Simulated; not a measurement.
**Na$_{2}$Se: reading a single point**

```xyz
6
Lattice="-3.5800 0.0359 3.4626 3.5068 0.0039 3.3893 -0.0320 6.9809 0.0398" Properties=species:S:1:pos:R:3 pbc="T T T"
Se   -0.2116    6.7543    6.5408
Se   -0.2320    3.2191    3.4785
Na   -1.6197    1.3665    4.7600
Na    1.4857    5.0970    4.7700
Na    1.7559    5.5432    2.1728
Na    1.6097    1.8950    5.0550
```

Level: PBEsol, no spin polarisation; 420 eV; 4×4×3 Γ-centred mesh; fermi-dirac occupations (width 0.1 eV); the program, fixed geometry.

**Charges.** Bader charges in e: Na +0.79, Se -1.59. In the mean Na gives up most and Se takes most.
**Electronic structure.** The gap on the k mesh is 1.43 eV; the mesh may miss the band edges, so the true gap of this level can be smaller.
**Band edges.** Within 0.7 eV of the edges, the states project mainly on Se p (96 %) below the gap and on Na s (69 %) and Se s (18 %) above it.
**Contacts.** Se–Na at 2.19 Å: least valence density 0.40 e/Å³ and ELF 0.12 there, a closed-shell (ionic or weak) contact. Na–Na at 2.65 Å: least valence density 0.05 e/Å³ and ELF 0.02 there, a closed-shell (ionic or weak) contact. Both are smooth PAW fields, read partly inside the augmentation spheres.

Origin: a known structure type with other elements, at an estimated volume, so it need not be a known compound. Caveats: an odd or shifted mesh can miss the band edges, so this level's true gap may be smaller; atoms or cell far from equilibrium.

Run time: the run behind this (6 atoms in its input) needed 72 s on one thread (processor not recorded). The program was a development build.
